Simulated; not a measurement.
**What internal relaxation does to the elastic constants of SiSnGe2**

Level of theory: DFT PBEsol, scalar-relativistic, plane waves, PAW. Plane waves to 420 eV; Γ-centred k mesh 12×12×12; Fermi-Dirac smearing of 0.15 eV. No spin polarisation.

The cell, relaxed at this level:
```
Si Sn Ge
1.0
     2.05725    1.18775    6.76096
    -2.05725    1.18775    6.76096
     0.00000   -2.37551    6.76096
Si Sn Ge
1 1 2
Direct
  0.00015 0.00015 0.00015
  0.50071 0.50071 0.50071
  0.11787 0.11787 0.11787
  0.63127 0.63127 0.63127
```

The cell was built by swapping an element in a database structure (itself possibly hypothetical) and relaxing; it need not be the stable form of this composition. In a metal, frequencies and elastic constants depend on the k mesh and the smearing, soft modes and shear constants most.

Clamped-ion constants (GPa, Voigt order; atoms follow the strain homogeneously):
C11 = 141.2, C12 = 29.9, C13 = 15.3, C14 = -21.5, C22 = 141.2, C23 = 15.3, C24 = 21.5, C33 = 163.8, C44 = 43.8, C55 = 43.8, C56 = -21.5, C66 = 55.7 GPa; the others vanish.

Question: What are the constants once the atoms relax in each strained cell?

Answer:
C11 = 112.9, C12 = 37.9, C13 = 31.9, C14 = -8.7, C22 = 112.9, C23 = 31.9, C24 = 8.7, C33 = 129.0, C44 = 34.3, C55 = 34.3, C56 = -8.7, C66 = 37.5 GPa; the others vanish.
The Voigt shear modulus goes from 54.4 to 38.1 GPa and the Voigt bulk modulus from 63.0 to 62.0 GPa. Relaxation subtracts ΛᵀK⁻¹Λ/V, with Λ the forces that a strain puts on the atoms and K the zone-centre force constants. At a stable cell this can only lower the diagonal constants, and it acts only for strains that share their symmetry with an optical mode; elsewhere, and where the coupling is weak, the constants hardly move.

Cost: 2 runs of about 2.1 core-hours in all, on Arm Neoverse V2, Arm Neoverse N1 (shared hosts).